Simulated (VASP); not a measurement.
# GaP, G0W0 on PBE: which settings are enough?

GaP, F-43m (no. 216), 2 atoms in the cell. PBE, GW; PAW potentials Ga_d_GW, P_GW (PBE set). VASP 6.6.1.

Wanted: quasiparticle gap at the zone centre within 0.1 eV; correction of the gap between the band edges on the mesh within 0.1 eV.

GW scheme: G0W0; Iterations: 1.

Correction of the gap between the band edges on the mesh: the quasiparticle gap less the starting one, each between the band edges on the mesh, wherever they lie.

POSCAR:
```
GaP
1.0
    0.0000000000      2.7252500000      2.7252500000
    2.7252500000      0.0000000000      2.7252500000
    2.7252500000      2.7252500000      0.0000000000
Ga P
1 1
Direct
    0.0000000000      0.0000000000      0.0000000000
    0.7500000000      0.7500000000      0.7500000000
```

The series start from Grid for exchange (PRECFOCK): Normal; Response cutoff (eV): 100; Band count (at most all that the basis holds): filled + 1.5 x plane waves under ENCUTGW; Orbital cutoff (eV): 500; k mesh: 3 3 3; Frequency points: 96; Groups of k points: 1. Each series keeps the choices made before it, and each single choice may use up half of a tolerance. Times cover all steps of a run.

## Grid for exchange (PRECFOCK)

| Grid for exchange (PRECFOCK) | Quasiparticle gap at the zone centre (eV) | Correction of the gap between the band edges on the mesh (eV) | Time (s) |
|---|---|---|---|
| Normal | 2.71 | 0.52 | 42 |
| Fast | 2.71 | 0.52 | 23 |
| Low | 2.71 | 0.52 | 23 |

## Response cutoff (eV)

| Response cutoff (eV) | Quasiparticle gap at the zone centre (eV) | Correction of the gap between the band edges on the mesh (eV) | Time (s) |
|---|---|---|---|
| 50 | 2.70 | 0.35 | 17 |
| 100 | 2.71 | 0.52 | 23 |
| 150 | 2.68 | 0.58 | 32 |
| 200 | 2.68 | 0.62 | 44 |
| 300 (reference) | 2.67 | 0.64 | 133 |

## Band count (at most all that the basis holds)

| Band count (at most all that the basis holds) | Quasiparticle gap at the zone centre (eV) | Correction of the gap between the band edges on the mesh (eV) | Time (s) |
|---|---|---|---|
| filled + 0.15 x plane waves under ENCUTGW | 2.73 | 0.52 | 21 |
| filled + 0.4 x plane waves under ENCUTGW | 2.71 | 0.58 | 26 |
| filled + 0.8 x plane waves under ENCUTGW | 2.69 | 0.61 | 32 |
| filled + 1.5 x plane waves under ENCUTGW | 2.68 | 0.62 | 44 |
| filled + 2.0 x plane waves under ENCUTGW (reference) | 2.67 | 0.61 | 60 |

## Orbital cutoff (eV)

| Orbital cutoff (eV) | Quasiparticle gap at the zone centre (eV) | Correction of the gap between the band edges on the mesh (eV) | Time (s) |
|---|---|---|---|
| 450 | 2.71 | 0.58 | 26 |
| 500 | 2.71 | 0.58 | 26 |
| 650 (reference) | 2.71 | 0.58 | 41 |

## k mesh

| k mesh | Quasiparticle gap at the zone centre (eV) | Correction of the gap between the band edges on the mesh (eV) | Time (s) |
|---|---|---|---|
| 2 2 2 | 2.67 | 0.34 | 17 |
| 3 3 3 | 2.71 | 0.58 | 26 |
| 4 4 4 | 2.72 | 0.48 | 59 |
| 6 6 6 (reference) | 2.73 | 0.52 | 329 |

## Frequency points

| Frequency points | Quasiparticle gap at the zone centre (eV) | Correction of the gap between the band edges on the mesh (eV) | Time (s) |
|---|---|---|---|
| 8 | 2.74 | 0.60 | 112 |
| 16 | 2.80 | 0.60 | 163 |
| 32 | 2.79 | 0.55 | 59 |
| 64 | 2.74 | 0.50 | 61 |
| 96 | 2.72 | 0.48 | 59 |
| 144 (reference) | 2.71 | 0.47 | 62 |

## Groups of k points

| Groups of k points | Quasiparticle gap at the zone centre (eV) | Correction of the gap between the band edges on the mesh (eV) | Time (s) |
|---|---|---|---|
| 1 | 2.74 | 0.50 | 61 |
| 4 | 2.74 | 0.50 | 36 |

## Question

The rows run from the loosest to the tightest (no order: grid for exchange, groups of k points). For each series: choose the loosest value from which every tighter one stays within half of the tolerance; where there is no order, keep the first row unless others stay within half of the tolerance and take at least 30 % less time, and then take the fastest.

## Answer

- Grid for exchange (PRECFOCK): Fast
- Response cutoff (eV): 200
- Band count (at most all that the basis holds): filled + 0.4 x plane waves under ENCUTGW
- Orbital cutoff (eV): 450
- k mesh: 4 4 4
- Frequency points: 64
- Groups of k points: 4

Also changed on the way: bands in all (NBANDS): 112.

A joint check of all choices isn't shown.

## The input

INCAR.step1:
```
SYSTEM = GaP
PREC = Accurate ; ENCUT = 450
ISMEAR = 0 ; SIGMA = 0.05
LASPH = .TRUE. ; LREAL = .FALSE.
GGA = PE ; ALGO = Normal
EDIFF = 1E-8 ; NELM = 150
LWAVE = .TRUE. ; LCHARG = .FALSE.
KPAR = 4
```

INCAR.step2, as INCAR.step1 but for:
```
- ALGO = Normal
- NELM = 150
+ ALGO = Exact
+ NELM = 1
+ ISTART = 1
+ NBANDS = 112
+ LOPTICS = .TRUE.
```

INCAR.step3:
```
SYSTEM = GaP
PREC = Accurate ; ENCUT = 450
ISMEAR = 0 ; SIGMA = 0.05
LASPH = .TRUE. ; LREAL = .FALSE.
GGA = PE ; ALGO = EVGW0
NBANDS = 112 ; NBANDSGW = 13
ENCUTGW = 200 ; NOMEGA = 64
PRECFOCK = Fast ; ISTART = 1
LWAVE = .FALSE. ; LCHARG = .FALSE.
NELMGW = 1 ; OMEGAMAX = 30
KPAR = 4
```

KPOINTS:
```
Automatic mesh
0
Gamma
  4 4 4
  0 0 0
```

Commands (each step's output is kept before the next begins):
```
cat potpaw_PBE.64/Ga_d_GW/POTCAR potpaw_PBE.64/P_GW/POTCAR > POTCAR
cp INCAR.step1 INCAR
mpirun -np 4 vasp_std > vasp.out
cp INCAR.step2 INCAR
mpirun -np 4 vasp_std > vasp.out
cp INCAR.step3 INCAR
mpirun -np 4 vasp_std > vasp.out
```

Limits: the sum over empty states is short: their number is 0.4 times that of the plane waves under the response cutoff.

The chosen input took VASP 6.6.1 36 s on 4 cores (Intel Xeon Platinum 8488C (Sapphire Rapids)), a shared host.

## An input that fails: LOPTICS left out

It runs to its end, but against the unchanged starting input it is off by 3.35 eV in the quasiparticle gap at the zone centre, 3.35 eV in the correction of the gap between the band edges on the mesh.

Changes against the starting input:
```
(step 2)
- LOPTICS = True
```
